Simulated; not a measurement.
The elements of this relaxed trial crystal are hidden behind letters.

```
lattice vectors (Å)
   4.9447   -3.0858    0.0000
   4.9447    3.0858    0.0000
   0.0000    0.0000    5.1851
fractional positions
X 0.6723 0.0021 0.5775
X 0.9979 0.3277 0.5775
X 0.0021 0.6723 0.0775
X 0.3277 0.9979 0.0775
Z 0.6768 0.3232 0.3711
Z 0.0068 0.3263 0.9732
Z 0.6737 0.9932 0.9732
Z 0.3232 0.6768 0.8711
Z 0.9932 0.6737 0.4732
Z 0.3263 0.0068 0.4732
```

Level of theory: DFT PBE, scalar-relativistic, plane waves, PAW. Settings of the last relaxation (10-atom cell): 420 eV, 6×6×6 k points, Gaussian smearing of 0.10 eV, no spin polarisation.

```
Space group                               : Cmc2_1 (No. 36)
Conventional cell                         : a = 9.889 Å, b = 6.172 Å, c = 5.185 Å
Volume per atom                           : 15.82 Å³
Density                                   : 5.17 g/cm³
Energy over the elements                  : +0.31 eV/atom
Gap on the 6×6×6 mesh of the 10-atom cell : 0 eV (a metal)
```

Energies are uncorrected and count from the elements' standard states at the same level.

Task: X is a p-block element of period 2 and Z is a p-block element of period 4. Which elements are they?

Result: X = B, Z = As, so the formula is B2As3. Density times volume gives a mean mass of 5.17 × 15.82/1.6605 = 49.3 u per atom, and this set has 49.3 u. Around B lie 4 As at 2.05–2.17 Å; As on a site of symmetry m has 2 B at 2.17 Å; around As on a site of symmetry 1 lie 3 B at 2.05–2.08 Å. Other sets within the hints have nearly the same mass, so mass alone doesn't settle it; this one was computed.

Symmetry constrained the relaxation, so the result can be a saddle point. Another cell of the same search, in P-1, lies 97 meV/atom lower, so this cell isn't the stable form at this level.

Cost: 3 of the runs behind this (PBE cell relaxation; inputs of 10 atoms) took 81 s to 6.7 min of wall time each, on 1 to 4 threads of Arm Neoverse V2. Launch command of the longest: `dft run input.yaml --threads 1 --pin off --max-ram 2560MiB --backend cpu --events-out ev --progress --plain --runs-dir out`. The hosts were shared with other jobs. The program was a development build.
